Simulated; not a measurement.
## SrC2 in the CaC2-type structure

Method: PBE, scalar-relativistic; no spin polarisation; PAW, 420 eV, Γ-centred 12×12×12 mesh, 0.05 eV Gaussian smearing. The datasets are the program's generated set soft_2.

```
Sr C
1.0
    -2.06165    2.06165    3.40252
     2.06165   -2.06165    3.40252
     2.06165    2.06165   -3.40252
Sr C
1 2
Direct
  0.00000 0.00000 0.00000
  0.40734 0.40734 0.00000
  0.59266 0.59266 0.00000
```

The start was a prototype's sites filled with these elements; the Crystallography Open Database holds the compound in this structure.

The cell has space group I4/mmm (read at 0.01 Å). In it the stress is 0.00, 0.00, 0.00, 0.00, 0.00, 0.00 GPa and the largest force component 0.004 eV/Å. Each change below starts from this cell, without further relaxation. Stress is in GPa, positive in compression, in the order xx, yy, zz, yz, xz, xy; energies are counted from the cell above.

One atom was moved along a Cartesian axis, and these forces appeared. Which atom, and about how far?
```tsv
atom	Fx (eV/Å)	Fy	Fz
Sr1	0.000	0.000	0.082
C2	0.000	0.000	-4.455
C3	0.000	0.000	4.373
```

Atom 2 (C) is moved by 0.05 Å along z; the energy changes by 106.0 meV per cell.

What happens when atom 3 (C) is moved by 0.20 Å along y?

The energy changes by 44.4 meV per cell, and the force on it along the shift is -0.528 eV/Å (−F/u = 2.64 eV/Å²). Stress: 0.56, 0.25, -3.83, 0.65, 0.00, 0.00. The gap on the mesh goes from 1.70 eV to 1.68 eV.
| atom | Fx (eV/Å) | Fy | Fz |
| --- | --- | --- | --- |
| Sr1 | 0.000 | 0.230 | -0.016 |
| C2 | 0.000 | 0.298 | 1.114 |
| C3 | 0.000 | -0.528 | -1.098 |
In a harmonic crystal the energy would rise by −½F·u = ½ × 2.64 × 0.20² eV = 52.8 meV, close to the run's value; the rest is anharmonic or numerical.

What stress follows from an engineering strain of -2 % in xx, atoms carried along?

1.72, 0.58, 0.19, 0.00, 0.00, 0.00 GPa; the energy changes by 6.1 meV per cell. The gap on the mesh goes from 1.70 eV to 1.62 eV.
```tsv
atom	Fx (eV/Å)	Fy	Fz
Sr1	0.000	0.000	0.000
C2	0.000	0.000	0.043
C3	0.000	0.000	-0.043
```
The change of the stress over the strain gives a clamped-atom stiffness of about 86 GPa for this component, a secant value that lies under the elastic constant in tension and over it in compression, by several per cent for each per cent of strain.
In a harmonic crystal the energy would rise by V(½Cε² − σ₀ε), with σ₀ the stress of the unstrained cell, = 6.2 meV, which matches.

What stress follows from an engineering strain of 3 % in xy, atoms carried along?

0.10, 0.10, 0.01, 0.00, 0.00, -1.03 GPa; the energy changes by 5.6 meV per cell.
The change of the stress over the strain gives a clamped-atom stiffness of about 34 GPa for this component.
In a harmonic crystal the energy would rise by V(½Cε² − σ₀ε), with σ₀ the stress of the unstrained cell, = 5.6 meV, which matches.

All atoms and the cell are disturbed at random:
```xyz
3
Lattice="-2.1109 2.0881 3.4186 2.0730 -2.1190 3.4143 2.0591 2.0672 -3.4373" Properties=species:S:1:pos:R:3 pbc="T T T"
Sr    0.0611   -0.0259   -0.0043
C    -0.0531    0.0123    2.7515
C    -0.0458   -0.0172    4.0858
```
Give the energy change, the stress and the forces.

189.7 meV per cell; stress 0.11, -0.13, -15.48, 0.30, 0.09, 0.66 GPa. The gap on the mesh goes from 1.70 eV to 1.48 eV.
| atom | Fx (eV/Å) | Fy | Fz |
| --- | --- | --- | --- |
| Sr1 | -0.175 | 0.043 | 0.030 |
| C2 | 0.148 | -0.125 | 4.444 |
| C3 | 0.027 | 0.083 | -4.474 |

All atoms and the cell are disturbed at random:
```xyz
3
Lattice="-2.0672 2.0569 3.3949 2.0226 -2.1012 3.3948 2.0750 2.1091 -3.4218" Properties=species:S:1:pos:R:3 pbc="T T T"
Sr   -0.0015    0.0577   -0.2484
C     0.0149   -0.0970    3.0375
C    -0.0579   -0.0050    4.0005
```
Give the energy change, the stress and the forces.

6167.6 meV per cell; stress -0.89, -1.43, 146.95, 15.15, -11.40, -1.32 GPa. The gap on the mesh goes from 1.70 eV to 2.81 eV.
```
atom  Fx (eV/Å)      Fy       Fz
 Sr1      0.019  -0.143    1.060
  C2      4.062  -4.958  -54.632
  C3     -4.080   5.100   53.571
```

Kohn–Sham gaps of semilocal functionals lie under measured ones, often by a third or more.

The forces show a stiff C₂ unit in a much softer ionic lattice. When one carbon moves along the dumbbell axis, the other carbon takes up nearly all the reaction and Sr barely responds, as expected for a triply bonded acetylide ion, C₂²⁻, beside Sr²⁺. A sideways shift mainly turns and translates the dumbbell, so the restoring force is far weaker and Sr carries a sizeable share of the reaction. This shift also lengthens the C–C bond to second order, which explains the opposing axial forces and the tensile zz stress, and probably most of the gap between 52.8 and 44.4 meV.

The band gap widens in the disturbed cell with a strongly shortened C–C bond and narrows where the bond is stretched, which suggests a changing π–π* separation. Strain along xx breaks this pattern, narrowing the gap at fixed bond length, so interionic contacts matter too. Because the sideways shift mixes rotation with translation, 2.64 eV/Å² is not a force constant for libration alone.

Timing: 7 timed runs behind this (PBE single point; inputs of 3 atoms) needed 6.8 to 53 s of wall time each (median 27 s), on 2 threads of AMD EPYC 7R43 (Zen 3). Launch command: `dft run input.yaml --threads 2 --pin off --max-ram 2662MiB --backend cpu --events-out ev --progress --plain --runs-dir out`. The hosts were shared, so the times are rough. The program was a development build.
